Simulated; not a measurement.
**Zincblende alloy of GaP and GaN (1 of 32 P sites exchanged), 64 atoms**

PAW, plane waves. PBEsol relaxation of volume and atoms (shape held) at the single k point (¼, ¼, ¼) without its symmetry partners; single points on the relaxed atoms at the Γ point alone, onto which points of the small cell's zone fold. Arrangement: quasirandom. No spin–orbit coupling unless named.

Relaxed structure:

```
CELL_PARAMETERS angstrom
10.81681 0.00000 0.00000
0.00000 10.81681 0.00000
0.00000 0.00000 10.81681
ATOMIC_POSITIONS crystal
Ga 0.98448 0.98407 0.01586
Ga 0.00052 0.00013 0.49930
Ga 0.00052 0.50053 0.00017
Ga 0.00012 0.50255 0.49767
Ga 0.50091 0.00013 0.00016
Ga 0.50292 0.99974 0.49767
Ga 0.50281 0.50242 0.00062
Ga 0.50048 0.50010 0.50022
Ga 0.24804 0.24763 0.00030
Ga 0.25055 0.25014 0.50013
Ga 0.24962 0.75000 0.99995
Ga 0.24804 0.75026 0.49767
Ga 0.75036 0.24926 0.99996
Ga 0.75067 0.24763 0.49767
Ga 0.76620 0.76583 0.01588
Ga 0.75037 0.74996 0.49928
Ga 0.24962 0.00012 0.25018
Ga 0.24801 0.99973 0.75258
Ga 0.24803 0.50254 0.24977
Ga 0.25054 0.50011 0.75017
Ga 0.76621 0.98412 0.23410
Ga 0.75048 0.00012 0.75059
Ga 0.75048 0.50053 0.25020
Ga 0.75100 0.50241 0.75246
Ga 0.00051 0.24925 0.25013
Ga 0.00013 0.24764 0.75254
Ga 0.98446 0.76583 0.23412
Ga 0.00052 0.75012 0.75059
Ga 0.50293 0.24764 0.24973
Ga 0.50051 0.25017 0.75013
Ga 0.50090 0.75010 0.25015
Ga 0.50282 0.75061 0.75242
P 0.12019 0.11978 0.12447
P 0.12504 0.12463 0.62512
P 0.12015 0.63005 0.12514
P 0.12501 0.62523 0.62489
P 0.63043 0.11977 0.12509
P 0.62562 0.12463 0.62488
P 0.63054 0.63016 0.12519
P 0.62572 0.62530 0.62516
P 0.37527 0.37489 0.12508
P 0.37536 0.37499 0.62504
P 0.37512 0.87494 0.12495
P 0.37527 0.87509 0.62487
P 0.87530 0.37478 0.12497
P 0.87546 0.37488 0.62489
P 0.87533 0.87492 0.62484
P 0.37550 0.12462 0.37464
P 0.37523 0.12463 0.87525
P 0.37525 0.62521 0.37466
P 0.37554 0.62534 0.87534
P 0.87491 0.11983 0.36983
P 0.87552 0.11974 0.88005
P 0.87547 0.63004 0.36978
P 0.87552 0.63014 0.88020
P 0.12500 0.37510 0.37464
P 0.12501 0.37484 0.87526
P 0.12020 0.87446 0.36987
P 0.12012 0.87516 0.88006
P 0.62559 0.37483 0.37468
P 0.62571 0.37514 0.87533
P 0.63044 0.87504 0.36976
P 0.63053 0.87512 0.88021
N 0.87529 0.87490 0.12495
```

(1) What are the mean bond lengths by pair (pairs within 1.2 times the sum of covalent radii, less contacts 15 % beyond the pair's median; cation–cation pairs of compounds aside; long ionic contacts are cut short by that bound)?

(2) What gap lies between the top filled and the lowest empty level in the single points?

## Answers

(1) Ga–N 2.045 ± 0.001 Å (standard deviation, 4 bonds); Ga–P 2.353 ± 0.016 Å (standard deviation, 124 bonds).

(2) HSE06 1.81 eV (29 s on NVIDIA GB300); r²SCAN 1.29 eV (4.4 s on NVIDIA GB300). An indirect band minimum needn't fold onto Γ of this cell; where it doesn't, these gaps are too wide.
